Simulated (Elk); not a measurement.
**Turning relativity up and down in Pd (bcc type)**

```xyz
1
Lattice="-1.5248 1.5248 1.5248 1.5248 -1.5248 1.5248 1.5248 1.5248 -1.5248" Properties=species:S:1:pos:R:3 pbc="T T T"
Pd    0.0000    0.0000    0.0000
```

This is a prototype cell at a chosen volume, and whether it is the ground state is a separate question.

All numbers are LDA results (with spin–orbit coupling) from Elk 11.2.3 (with local patches), with a Γ-centred 18×18×18 k mesh, Fermi–Dirac smearing of 0.082 eV, R·Kmax = 7.5, lmax = 8, sphere radii Pd 2.37 bohr, no spin polarisation. Methods: all-electron APW+lo with Dirac cores.

Elk's basis wasn't converged run by run.

The speed of light is multiplied by the factor in the first column at a fixed cell: 100 is the non-relativistic limit, and factors under 1 make relativity stronger than in nature. Core levels are depths below the Fermi level (valence top where gapped); d and s states are counted within 12 eV under the Fermi level.

```json
{"c/c0": "0.85", "N(EF), interpolated DOS (states/eV/atom)": "1.18", "Pd 3s (eV)": "648.1", "Pd 3p splitting (eV)": "39.62", "centre of filled d (eV)": "?", "filled s in the sphere (e)": "0.35", "sphere electrons − Z, Pd": "-1.479"}
{"c/c0": "0.9", "N(EF), interpolated DOS (states/eV/atom)": "1.18", "Pd 3s (eV)": "642.3", "Pd 3p splitting (eV)": "34.91", "centre of filled d (eV)": "-2.53", "filled s in the sphere (e)": "0.35", "sphere electrons − Z, Pd": "?"}
{"c/c0": "1", "N(EF), interpolated DOS (states/eV/atom)": "1.20", "Pd 3s (eV)": "633.5", "Pd 3p splitting (eV)": "27.75", "centre of filled d (eV)": "-2.52", "filled s in the sphere (e)": "0.33", "sphere electrons − Z, Pd": "-1.461"}
{"c/c0": "100", "N(EF), interpolated DOS (states/eV/atom)": "?", "Pd 3s (eV)": "599.0", "Pd 3p splitting (eV)": "0.00", "centre of filled d (eV)": "-2.47", "filled s in the sphere (e)": "0.29", "sphere electrons − Z, Pd": "-1.410"}
```

What belongs in the row "0.9", column "sphere electrons − Z, Pd"?

-1.472.

What belongs in the row "100", column "N(EF), interpolated DOS (states/eV/atom)"?

1.23.

Fill in "centre of filled d (eV)" for the row "0.85".

-2.54.

Run times: 4 timed runs behind this needed 2.6 to 2.7 min of wall time each, on one thread of Arm Neoverse N1. Launch command: `OMP_NUM_THREADS=1 elk`. The hosts were shared, so the times are rough.
